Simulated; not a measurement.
Relaxing Ge₂Mo

Computed with DFT PBE, scalar-relativistic, plane waves, PAW. Cutoff 420 eV, Γ-centred k mesh, Gaussian smearing, no spin polarisation in the final step.

Ge₂Mo was placed on the cubic Laves (C15) structure type (Fd-3m, No. 227), with Mo in place of Mg, Ge in place of Cu, at a guessed volume.

```
CELL_PARAMETERS angstrom
0.00000 3.56646 3.56646
3.56646 0.00000 3.56646
3.56646 3.56646 0.00000
ATOMIC_POSITIONS crystal
Ge 0.62500 0.62500 0.62500
Ge 0.12500 0.62500 0.62500
Ge 0.62500 0.62500 0.12500
Ge 0.62500 0.12500 0.62500
Mo 0.00000 0.00000 0.00000
Mo 0.25000 0.25000 0.25000
```

Cell and atoms relax at zero pressure; the relaxation can't lower the symmetry of the start. After a coarse first stage the cell is made exact in the group found at 0.06 Å.

Formation energies are uncorrected and refer to the elements' standard structures at the same level.

Problem. What does it relax into?

Solution. It keeps Fd-3m (No. 227). The result has the cubic Laves (C15) structure. Conventional cell: a = 7.394 Å. Ge has 6 Ge at 2.61 Å and 6 Mo at 3.07 Å; around Mo lie 12 Ge at 3.07 Å and 4 Mo at 3.20 Å.

```
Ge Mo
1.0
     0.00000    3.69690    3.69690
     3.69690    0.00000    3.69690
     3.69690    3.69690    0.00000
Ge Mo
4 2
Direct
  0.62500 0.62500 0.62500
  0.12500 0.62500 0.62500
  0.62500 0.62500 0.12500
  0.62500 0.12500 0.62500
  0.00000 0.00000 0.00000
  0.25000 0.25000 0.25000
```

Problem. What are its volume, energy, density and gap?

Solution. The volume per atom is 16.84 Å³, the density is 7.93 g/cm³ and the energy over the elements is 0.87 eV/atom. The gap on the 10×10×10 mesh is 0 eV (a metal).

The final run used a 10×10×10 mesh on its 6-atom cell and 0.10 eV smearing. The k mesh leaves about 4 meV/atom of noise in metals. A structure relaxed within its symmetry needn't be a true minimum. The steps took of the order of 60 core-seconds in all.

Cost: 3 runs of about 0.97 core-minutes in all, on Arm Neoverse V2 (shared hosts).